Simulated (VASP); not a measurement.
# La₂O₃: relaxation of the cell

La₂O₃, P-3m1 (no. 164), 5 atoms in the cell. PBE; PAW potentials La, O (PBE set).

The cell is changed on purpose: volume scaled by 1.1.

What the run is for: cell; Relaxation passes: 3.

## Input

INCAR.step1:
```
GGA = PE
ISMEAR = 0
SIGMA = 0.03
LWAVE = F
LCHARG = F
NSW = 80
PREC = Accurate
LASPH = T
LREAL = F
ALGO = Normal
EDIFF = 1E-7
NELM = 200
GGA_COMPAT = F
IBRION = 2
ISIF = 3
EDIFFG = -0.002
NELMIN = 4
ENCUT = 840
EFERMI = MIDGAP
LMAXMIX = 6
KPAR = 4
POTIM = 0.5
```

INCAR.step4, as INCAR.step1 but for:
```
- NSW = 80
- IBRION = 2
- ISIF = 3
- EDIFFG = -0.002
- NELMIN = 4
- POTIM = 0.5
+ ISIF = 2
```

KPOINTS:
```
Automatic mesh
0
Gamma
  8 8 5
  0 0 0
```

POSCAR.step1:
```
La2O3
1.0
    4.0576638417      0.0000000000      0.0000000000
   -2.0288319209      3.5140399670      0.0000000000
    0.0000000000      0.0000000000      6.3092480853
La O
2 3
Direct
    0.3333333333      0.6666666667      0.2462356800
    0.6666666667      0.3333333333      0.7537643200
    0.0000000000      0.0000000000      0.0000000000
    0.3333333333      0.6666666667      0.6458906500
    0.6666666667      0.3333333333      0.3541093500
```

Commands (each step's output is kept before the next begins):
```
cat potpaw_PBE.64/La/POTCAR potpaw_PBE.64/O/POTCAR > POTCAR
cp INCAR.step1 INCAR
cp POSCAR.step1 POSCAR
mpirun -np 4 vasp_std > vasp.out
cp CONTCAR POSCAR
mpirun -np 4 vasp_std > vasp.out
cp CONTCAR POSCAR
mpirun -np 4 vasp_std > vasp.out
cp CONTCAR POSCAR
cp INCAR.step4 INCAR
mpirun -np 4 vasp_std > vasp.out
```

## Result

- Volume (A^3): 83.062
- Pressure left (GPa): -0.01
- Ionic steps: 40
- SCF steps in all: 282

Ionic steps, some left out (each pass sets up its plane waves anew for its first cell):

| Pass | Energy (eV) | Largest force (eV/A) | Volume (A^3/atom) | Pressure (GPa) | SCF steps |
|---|---|---|---|---|---|
| 1 | -41.62971 | 0.6254 | 17.9925 | -8.97 | 19 |
| 1 | -41.84545 | 0.1560 | 16.6728 | -0.25 | 13 |
| 1 | -41.84730 | 0.0267 | 16.6077 | 0.03 | 10 |
| 1 | -41.84734 | 0.0131 | 16.6006 | 0.08 | 4 |
| 1 | -41.84736 | 0.0090 | 16.6122 | 0.04 | 8 |
| 1 | -41.84736 | 0.0082 | 16.6148 | -0.05 | 4 |
| 1 | -41.84736 | 0.0087 | 16.6128 | -0.03 | 4 |
| 1 | -41.84737 | 0.0068 | 16.6125 | -0.00 | 5 |
| 1 | -41.84737 | 0.0098 | 16.6124 | 0.02 | 7 |
| 1 | -41.84738 | 0.0008 | 16.6147 | -0.03 | 6 |
| 1 | -41.84738 | 0.0035 | 16.6147 | 0.00 | 4 |
| 1 | -41.84738 | 0.0028 | 16.6148 | 0.00 | 4 |
| 1 | -41.84738 | 0.0019 | 16.6148 | 0.00 | 4 |
| 2 | -41.84551 | 0.0035 | 16.6148 | -0.03 | 18 |
| 2 | -41.84552 | 0.0043 | 16.6074 | 0.01 | 8 |
| 2 | -41.84552 | 0.0025 | 16.6093 | 0.00 | 5 |
| 2 | -41.84552 | 0.0010 | 16.6109 | 0.03 | 5 |
| 2 | -41.84552 | 0.0013 | 16.6128 | -0.02 | 5 |
| 2 | -41.84552 | 0.0010 | 16.6125 | -0.01 | 4 |
| 3 | -41.84551 | 0.0011 | 16.6125 | -0.01 | 17 |

The volume after each pass is 16.6148, 16.6124, 16.6124 A^3/atom.

VASP 6.6.1 took 1220 s on 4 cores (Intel Xeon Platinum 8259CL @ 2.50GHz (Skylake/Cascade Lake)), a shared host.
